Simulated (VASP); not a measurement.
# TaC in VASP: single point with PBE

Aim: the single point of TaC with PBE.

Program: VASP 6.6.1. These are calculated values, not measurements. Logs are shortened: lines on timing, memory, paths and dates and some standing lists are left out, and cuts for length are marked.

**1. The slab as given**

The cell holds a slab with vacuum, 8 atoms: a = 3.165 Å, b = 3.165 Å, c = 25.858 Å, α = 90.00°, β = 90.00°, γ = 90.00°.

The cell was built by a generator and needn't be a form met in nature.

**2. Single point, PBE**

Contents of INCAR:

```
PREC = Accurate
ENCUT = 520
EDIFF = 1E-7
ISMEAR = 1
SIGMA = 0.1
LREAL = F
LASPH = T
NELM = 100
ALGO = Fast
ISIF = 2
LWAVE = F
LCHARG = T
LDIPOL = T
IDIPOL = 3
DIPOL = 0.5 0.5 0.360
GGA = PE
LELF = T
LVHAR = T
LVACPOTAV = T
NBANDS = 40
```

Contents of KPOINTS:

```
regular mesh
0
Gamma
  10 10 1
```

Contents of POSCAR:

```
TaC
1.0
    3.1646185137      0.0000000000      0.0000000000
    0.0000000000      3.1646185137      0.0000000000
    0.0000000000      0.0000000000     25.8578461265
Ta C
4 4
Direct
    0.0000000000      0.0000000000      0.2320378879
    0.5000000000      0.5000000000      0.3164455232
    0.0000000000      0.0000000000      0.4028829533
    0.5000000000      0.5000000000      0.4909162286
    0.5000000000      0.5000000000      0.2320378879
    0.0000000000      0.0000000000      0.3145144978
    0.5000000000      0.5000000000      0.4034780054
    0.0000000000      0.0000000000      0.4861306941
```

Potentials or basis: VASP PAW PBE potentials, release 64 (Ta_pv, C).

Launch:

```bash
$ cat potpaw_PBE.64/Ta_pv/POTCAR potpaw_PBE.64/C/POTCAR > POTCAR
$ mpirun -np 1 vasp_std > vasp.out
```

OUTCAR:

```text
PREC = Accurate
   ENCUT = 520
   EDIFF = 1E-7
   ISMEAR = 1
   LREAL = F
   LASPH = T
   NELM = 100
   ISIF = 2
   GGA = PE

 ion  position               nearest neighbor table
   1  0.000  0.000  0.232-   6 2.13   5 2.24   5 2.24   5 2.24   5 2.24   2 3.13   2 3.13   2 3.13
                             2 3.13
   2  0.500  0.500  0.316-   5 2.18   6 2.24   6 2.24   6 2.24   6 2.24   7 2.25   1 3.13   1 3.13
                             1 3.13   1 3.13   3 3.16   3 3.16   3 3.16   3 3.16
   3  0.000  0.000  0.403-   8 2.15   7 2.24   7 2.24   7 2.24   7 2.24   6 2.29   2 3.16   2 3.16
                             2 3.16   2 3.16   4 3.19   4 3.19   4 3.19   4 3.19
   4  0.500  0.500  0.491-   8 2.24   8 2.24   8 2.24   8 2.24   7 2.26   3 3.19   3 3.19   3 3.19
                             3 3.19
   5  0.500  0.500  0.232-   2 2.18   1 2.24   1 2.24   1 2.24   1 2.24
   6  0.000  0.000  0.315-   1 2.13   2 2.24   2 2.24   2 2.24   2 2.24   3 2.29
   7  0.500  0.500  0.403-   3 2.24   3 2.24   3 2.24   3 2.24   2 2.25   4 2.26
   8  0.000  0.000  0.486-   3 2.15   4 2.24   4 2.24   4 2.24   4 2.24

  LATTYP: Found a simple tetragonal cell.
 ALAT       =     3.1646185137
 C/A-ratio  =     8.1709204489

  Lattice vectors:

 A1 = (   3.1646185137,   0.0000000000,   0.0000000000)
 A2 = (   0.0000000000,   3.1646185137,   0.0000000000)
 A3 = (   0.0000000000,   0.0000000000,  25.8578461265)

Analysis of symmetry for initial positions (statically):
=====================================================================
 Subroutine PRICEL returns:
 Original cell was already a primitive cell.

 Routine SETGRP: Setting up the symmetry group for a
 simple tetragonal supercell.

 Subroutine GETGRP returns: Found  8 space group operations
 (whereof  8 operations were pure point group operations)
 out of a pool of 16 trial point group operations.

The static configuration has the point symmetry C_4v.

Analysis of symmetry for dynamics (positions and initial velocities):
=====================================================================
 Subroutine PRICEL returns:
 Original cell was already a primitive cell.

 Routine SETGRP: Setting up the symmetry group for a
 simple tetragonal supercell.

 Subroutine GETGRP returns: Found  8 space group operations
 (whereof  8 operations were pure point group operations)
 out of a pool of 16 trial point group operations.

The dynamic configuration has the point symmetry C_4v.

 Subroutine INISYM returns: Found  8 space group operations
 (whereof  8 operations are pure point group operations),
 and found     1 'primitive' translations

----------------------------------------------------------------------------------------

                                     Primitive cell

  volume of cell :     258.9614

  direct lattice vectors                    reciprocal lattice vectors
     3.164618514  0.000000000  0.000000000     0.315993854  0.000000000  0.000000000
     0.000000000  3.164618514  0.000000000     0.000000000  0.315993854  0.000000000
     0.000000000  0.000000000 25.857846127     0.000000000  0.000000000  0.038672981

  length of vectors
     3.164618514  3.164618514 25.857846127     0.315993854  0.315993854  0.038672981

  position of ions in fractional coordinates (direct lattice)
     0.000000000  0.000000000  0.232037888
     0.500000000  0.500000000  0.316445523
     0.000000000  0.000000000  0.402882953
     0.500000000  0.500000000  0.490916229
     0.500000000  0.500000000  0.232037888
     0.000000000  0.000000000  0.314514498
     0.500000000  0.500000000  0.403478005
     0.000000000  0.000000000  0.486130694

  ion indices of the primitive-cell ions
   primitive index   ion index
                 1           1
                 2           2
                 3           3
                 4           4
                 5           5
                 6           6
                 7           7
                 8           8

----------------------------------------------------------------------------------------

 KPOINTS: regular mesh

Automatic generation of k-mesh.
 Grid dimensions read from file:
 generate k-points for:   10   10    1

 Generating k-lattice:

  Cartesian coordinates                     Fractional coordinates (reciprocal lattice)
     0.031599385  0.000000000  0.000000000     0.100000000  0.000000000  0.000000000
     0.000000000  0.031599385  0.000000000     0.000000000  0.100000000  0.000000000
     0.000000000  0.000000000  0.038672981     0.000000000  0.000000000  1.000000000

  Length of vectors
     0.031599385  0.031599385  0.038672981

  Shift w.r.t. Gamma in fractional coordinates (k-lattice)
     0.000000000  0.000000000  0.000000000

 Subroutine IBZKPT returns following result:
 ===========================================

 Found     21 irreducible k-points:

 Following reciprocal coordinates:
            Coordinates               Weight
  0.000000  0.000000  0.000000      1.000000
  0.100000  0.000000  0.000000      4.000000
  0.200000  0.000000  0.000000      4.000000
  0.300000  0.000000  0.000000      4.000000
  0.400000  0.000000  0.000000      4.000000
  0.500000  0.000000  0.000000      2.000000
[... 13 lines left out ...]
  0.500000  0.400000  0.000000      4.000000
  0.500000  0.500000  0.000000      1.000000
   k-points           NKPTS =     21   k-points in BZ     NKDIM =     21   number of bands    NBANDS=     40
   number of dos      NEDOS =    301   number of ions     NIONS =      8
   total plane-waves  NPLWV = 110592
   dimension x,y,z NGX =    24 NGY =   24 NGZ =  192
   dimension x,y,z NGXF=    48 NGYF=   48 NGZF=  384
   ions per type =               4   4
   NGX,Y,Z   is equivalent  to a cutoff of  12.61, 12.61, 12.34 a.u.
   NGXF,Y,Z  is equivalent  to a cutoff of  25.22, 25.22, 24.69 a.u.
 SYSTEM =  unknown system
   PREC   = accura    normal or accurate (medium, high low for compatibility)
   ISTART =      0    job   : 0-new  1-cont  2-samecut
   ICHARG =      2    charge: 1-file 2-atom 10-const
   ISPIN  =      1    spin polarized calculation?
   LNONCOLLINEAR =      F non collinear calculations
   LSORBIT =      F    spin-orbit coupling
   LASPH  =      T    aspherical Exc in radial PAW
   ENCUT  =  520.0 eV  38.22 Ry    6.18 a.u.   5.88  5.88 48.08*2*pi/ulx,y,z
   NELM   =    100;   NELMIN=  2; NELMDL= -5     # of ELM steps
   EDIFF  = 0.1E-06   stopping-criterion for ELM
   LREAL  =      F    real-space projection
   EDIFFG = 0.1E-05   stopping-criterion for IOM
   NSW    =      0    number of steps for IOM
   IBRION =     -1    ionic relax: 0-MD 1-quasi-New 2-CG
   NFREE  =      0    steps in history (QN), initial steepest desc. (CG)
   ISIF   =      2    stress and relaxation
   ISYM   =      2    0-nonsym 1-usesym 2-fastsym
   POTIM  = 0.5000    time-step for ionic-motion
   TEBEG  =    0.0;   TEEND  =   0.0 temperature during run
   PSTRESS=    0.0 pullay stress
   NELECT =      60.0000    total number of electrons
   NUPDOWN=      -1.0000    fix difference up-down
   EMIN   =  10.00;   EMAX   =-10.00  energy-range for DOS
   EFERMI =   0.00;   METHOD = LEGACY
   ISMEAR =     1;   SIGMA  =   0.10  broadening in eV -4-tet -1-fermi 0-gaus
   EFERMI_NEDOS =   21; number of points for ismear=-14 and -15
   IALGO  =     68    algorithm
   IMIX   =      4    mixing-type and parameters
     AMIX     =   0.40;   BMIX     =  1.00
     AMIX_MAG =   1.60;   BMIX_MAG =  1.00
  volume/ion in A,a.u.               =      32.37       218.44
  Fermi-wavevector in a.u.,A,eV,Ry     =   1.005496  1.900111 13.755784  1.011022
  Thomas-Fermi vector in A             =   2.138179
   LORBIT       =      0    0 simple, 1 ext, 2 COOP (PROOUT), +10 PAW based schemes
   GGA     = PE    functional components
   LHFCALC =     F    Hartree Fock is set to
   AEXX    =    0.0000 exact exchange contribution
   IVDW    =     0    specifies the selected vdW correction
   LEPSILON=     F    determine dielectric tensor
   LRPA    =     F    only Hartree local field effects (RPA)
 non-spin polarized calculation
 RMM-DIIS sequential band-by-band and
 Methfessel and Paxton  Order N= 1 SIGMA  =   0.10
  energy-cutoff  :      520.00
  volume of cell :      258.96
 maximum number of plane-waves:      7036
 NGX is ok and might be reduce to    24
   NGX = 11   NGY = 11   NGZ = 97

 dipolmoment           0.000000      0.000000     -0.022667 electrons x Angstroem

 number of electron      59.9999991 magnetization

 dipolmoment           0.000000      0.000000      0.003626 electrons x Angstroem

 Free energy of the ion-electron system (eV)
  ---------------------------------------------------
  ext. energy  EPLUGINS =         0.00000000
  ---------------------------------------------------
  free energy    TOTEN  =       -86.16128150 eV

  energy without entropy =      -86.16281505  energy(sigma->0) =      -86.16179269

 E-fermi :   0.6750     XC(G=0):  -5.3498

 val. band max:        0.6415863223   @ k =   0.2000   0.0000   0.0000
 cond. band min:       0.7210954451   @ k =   0.3000   0.0000   0.0000
 fundamental gap:      0.0795091228
 Fermi energy:         0.6750461764

 k-point     1 :       0.0000    0.0000    0.0000
  band No.  band energies     occupation
      1     -35.0213      2.00000
      2     -34.9318      2.00000
      3     -34.7183      2.00000
      4     -34.6260      2.00000
      5     -34.6260      2.00000
      6     -34.5380      2.00000
[... 32 lines left out ...]
     39       2.6041     -0.00000
     40       2.6111     -0.00000

 k-point     2 :       0.1000    0.0000    0.0000
  band No.  band energies     occupation
      1     -35.0098      2.00000
      2     -34.9356      2.00000
      3     -34.7486      2.00000
      4     -34.6461      2.00000
      5     -34.6171      2.00000
      6     -34.5511      2.00000
[... 32 lines left out ...]
     39       2.8623      0.00000
     40       3.2111      0.00000

 k-point     3 :       0.2000    0.0000    0.0000
  band No.  band energies     occupation
      1     -34.9813      2.00000
      2     -34.9528      2.00000
      3     -34.8301      2.00000
      4     -34.6956      2.00000
      5     -34.6393      2.00000
      6     -34.5926      2.00000
[... 32 lines left out ...]
     39       3.2685      0.00000
     40       3.7785      0.00000

 k-point     4 :       0.3000    0.0000    0.0000
  band No.  band energies     occupation
      1     -35.0057      2.00000
      2     -34.9417      2.00000
      3     -34.9273      2.00000
      4     -34.7722      2.00000
      5     -34.7103      2.00000
      6     -34.6551      2.00000
[... 32 lines left out ...]
     39       3.5015      0.00000
     40       3.6603      0.00000
[... 643 lines left out ...]
     39       4.4289      0.00000
     40       4.7338      0.00000

 k-point    20 :       0.5000    0.4000    0.0000
  band No.  band energies     occupation
      1     -34.9717      2.00000
      2     -34.9640      2.00000
      3     -34.8648      2.00000
      4     -34.8555      2.00000
      5     -34.8171      2.00000
      6     -34.7591      2.00000
[... 32 lines left out ...]
     39       4.5824      0.00000
     40       4.6394      0.00000

 k-point    21 :       0.5000    0.5000    0.0000
  band No.  band energies     occupation
      1     -34.9784      2.00000
      2     -34.9784      2.00000
      3     -34.8519      2.00000
      4     -34.8519      2.00000
      5     -34.8315      2.00000
      6     -34.7628      2.00000
[... 32 lines left out ...]
     39       4.6720      0.00000
     40       4.9526      0.00000

------------------------ aborting loop because EDIFF is reached ----------------------------------------

  FORCE on cell =-STRESS in cart. coord.  units (eV):
  Direction    XX          YY          ZZ          XY          YZ          ZX
  --------------------------------------------------------------------------------------
  -------------------------------------------------------------------------------------
  Total       -5.2384547     -5.2384547     -2.0913817      0.0000000      0.0000000      0.0000000
  in kB      -32.4099754    -32.4099754    -12.9392415      0.0000000      0.0000000      0.0000000
  external PRESSURE =     -25.9197308 kB  Pullay stress =       0.0000000 kB

 VOLUME and BASIS-vectors are now :
 -----------------------------------------------------------------------------
  energy-cutoff  :      520.00
  volume of cell :      258.96
      direct lattice vectors                 reciprocal lattice vectors
     3.164618514  0.000000000  0.000000000     0.315993854  0.000000000  0.000000000
     0.000000000  3.164618514  0.000000000     0.000000000  0.315993854  0.000000000
     0.000000000  0.000000000 25.857846127     0.000000000  0.000000000  0.038672981

 POSITION                                       TOTAL-FORCE (eV/Angst)
 -----------------------------------------------------------------------------------
      0.00000      0.00000      6.00000        -0.000000     -0.000000      1.441162
      1.58231      1.58231      8.18260        -0.000000      0.000000      0.411905
      0.00000      0.00000     10.41769        -0.000000     -0.000000     -0.490933
      1.58231      1.58231     12.69404         0.000000      0.000000     -3.050482
      1.58231      1.58231      6.00000        -0.000000     -0.000000     -1.542424
      0.00000      0.00000      8.13267        -0.000000     -0.000000     -0.162865
      1.58231      1.58231     10.43307        -0.000000     -0.000000      1.082155
      0.00000      0.00000     12.57029        -0.000000     -0.000000      2.311483
 -----------------------------------------------------------------------------------
    total drift:                                0.000000     -0.000000     -0.000041

  FREE ENERGIE OF THE ION-ELECTRON SYSTEM (eV)
  ---------------------------------------------------
  free  energy   TOTEN  =       -86.1612815029 eV

  energy  without entropy=      -86.1628150512  energy(sigma->0) =      -86.16179269

 vacuum level on the upper side and lower side of the slab         4.088         4.023
```

It took 5.1 min on 1 thread of AMD EPYC 9R45 (Zen 5), shared host; peak memory 0.4 GiB.

What came out:

* Free energy: -86.1613 eV
* Largest force: 3.050 eV/Å
* Band gap on the k mesh: none (metal or under the smearing width)
* Work function of the upper face: 3.41 eV
* Work function of the lower face: 3.35 eV

Forces in eV/Å, atoms in the order of the input:
```
Ta   0.000  0.000  1.441
Ta   0.000  0.000  0.412
Ta   0.000  0.000 -0.491
Ta   0.000  0.000 -3.050
C    0.000  0.000 -1.542
C    0.000  0.000 -0.163
C    0.000  0.000  1.082
C    0.000  0.000  2.311
```

Spin-orbit coupling is left out, which matters for the levels of Ta.
